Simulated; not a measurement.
Molecular dynamics on a 1×1×1 supercell (4 atoms) of TlBiSe2 (ordering on rocksalt), relaxed with r2SCAN. Forces come from PBE in a plane-wave code: a Langevin thermostat at fixed volume, 200 K, steps of 3 fs. Classical nuclei, no spin polarisation; a few dozen steps show the first response, not equilibrium. The structure comes from a prototype and may be hypothetical.

```yaml
crystal:
  lattice:
    - [2.1391557912, 1.2350421719, 7.6053207916]
    - [-2.1391557912, 1.2350421719, 7.6053207916]
    - [0.0, -2.4700843438, 7.6053207916]
  atoms:
    - { symbol: Tl, position: [1.0, 0.0, 0.0] }
    - { symbol: Bi, position: [0.5, 0.5, 0.5] }
    - { symbol: Se, position: [0.2388350177, 0.2388350177, 0.2388350177] }
    - { symbol: Se, position: [0.7611649823, 0.7611649823, 0.7611649823] }
kpoints:
  mp_grid: { grid: [4, 4, 4] }
hamiltonian:
  xc: pbe
scf:
  occupations: { method: fermi_dirac, width: 0.02 }
md:
  ensemble: nvt_langevin
  temperature: 200
  timestep: 3.0
  n_steps: 40
  initial_velocities: maxwell_boltzmann
  seed: 9039
```

Command: `dft run input.yaml --threads 4 --pin off --max-ram 3686MiB --backend cpu --events-out ev --progress --plain --runs-dir out`.

Task: What wall time did it need on 4 threads of Arm Neoverse N1 (shared host), and what peak of host memory did it reach?

Result: About 3.3 min, with a peak of 0.61 GiB.

| step | t (fs) | T (K) | free energy F from step 0 (meV/atom) | kinetic energy (meV/atom) | largest force (eV/Å) |
| --- | --- | --- | --- | --- | --- |
| 0 | 0 | 150 | 0.0 | 19.4 | 0.11 |
| 1 | 3 | 153 | 0.0 | 19.8 | 0.11 |
| 2 | 6 | 188 | 0.1 | 24.2 | 0.12 |
| 3 | 9 | 175 | 0.3 | 22.6 | 0.14 |
| 4 | 12 | 163 | 0.6 | 21.1 | 0.16 |
| 5 | 15 | 170 | 1.0 | 21.9 | 0.17 |
| 6 | 18 | 136 | 1.3 | 17.6 | 0.18 |
| 7 | 21 | 150 | 1.5 | 19.4 | 0.18 |
| 8 | 24 | 162 | 1.6 | 20.9 | 0.18 |
| 9 | 27 | 192 | 1.9 | 24.8 | 0.18 |
| 10 | 30 | 171 | 2.1 | 22.1 | 0.19 |
| 11 | 33 | 175 | 2.4 | 22.6 | 0.20 |
| 12 | 36 | 241 | 2.7 | 31.2 | 0.21 |
| 13 | 39 | 222 | 3.1 | 28.8 | 0.22 |
| 14 | 42 | 246 | 3.5 | 31.8 | 0.22 |
| 15 | 45 | 241 | 4.0 | 31.1 | 0.23 |
| 16 | 48 | 306 | 4.5 | 39.6 | 0.24 |
| 17 | 51 | 250 | 5.0 | 32.3 | 0.25 |
| 18 | 54 | 211 | 5.6 | 27.2 | 0.26 |
| 19 | 57 | 232 | 6.1 | 29.9 | 0.27 |
| 20 | 60 | 258 | 6.6 | 33.4 | 0.29 |
| 21 | 63 | 235 | 7.1 | 30.4 | 0.30 |
| 22 | 66 | 209 | 7.6 | 27.1 | 0.32 |
| 23 | 69 | 247 | 8.3 | 31.9 | 0.35 |
| 24 | 72 | 268 | 9.2 | 34.6 | 0.37 |
| 25 | 75 | 214 | 10.0 | 27.7 | 0.39 |
| 26 | 78 | 253 | 10.8 | 32.7 | 0.40 |
| 27 | 81 | 220 | 11.6 | 28.4 | 0.41 |
| 28 | 84 | 205 | 12.3 | 26.5 | 0.42 |
| 29 | 87 | 199 | 13.1 | 25.8 | 0.44 |
| 30 | 90 | 176 | 13.9 | 22.8 | 0.44 |
| 31 | 93 | 183 | 14.7 | 23.7 | 0.45 |
| 32 | 96 | 185 | 15.4 | 23.9 | 0.45 |
| 33 | 99 | 168 | 15.9 | 21.7 | 0.45 |
| 34 | 102 | 204 | 16.4 | 26.3 | 0.45 |
| 35 | 105 | 228 | 16.9 | 29.4 | 0.46 |
| 36 | 108 | 251 | 17.5 | 32.4 | 0.46 |
| 37 | 111 | 245 | 17.8 | 31.7 | 0.45 |
| 38 | 114 | 283 | 17.8 | 36.5 | 0.43 |
| 39 | 117 | 306 | 17.9 | 39.5 | 0.41 |
| 40 | 120 | 269 | 18.0 | 34.8 | 0.40 |

The temperature starts at 150 K, is lowest at step 6 (136 K, 18 fs) and ends at 269 K. The first value is 3/4 of the setting, since velocities are drawn without the motion of the centre of mass and T is counted over all atoms. By the last step the atoms have moved 0.16 Å in the root mean square, the drift of the whole cell taken out, 0.27 Å at most.

Positions (Å) and forces (eV/Å) at step 40:
```
Tl   1.949   1.456   7.659     0.234  -0.277  -0.177
Bi   0.005  -0.081  11.383    -0.081   0.150   0.190
Se   0.007  -0.046   5.471     0.015   0.012  -0.352
Se   0.005  -0.058  17.268    -0.168   0.115   0.339
```
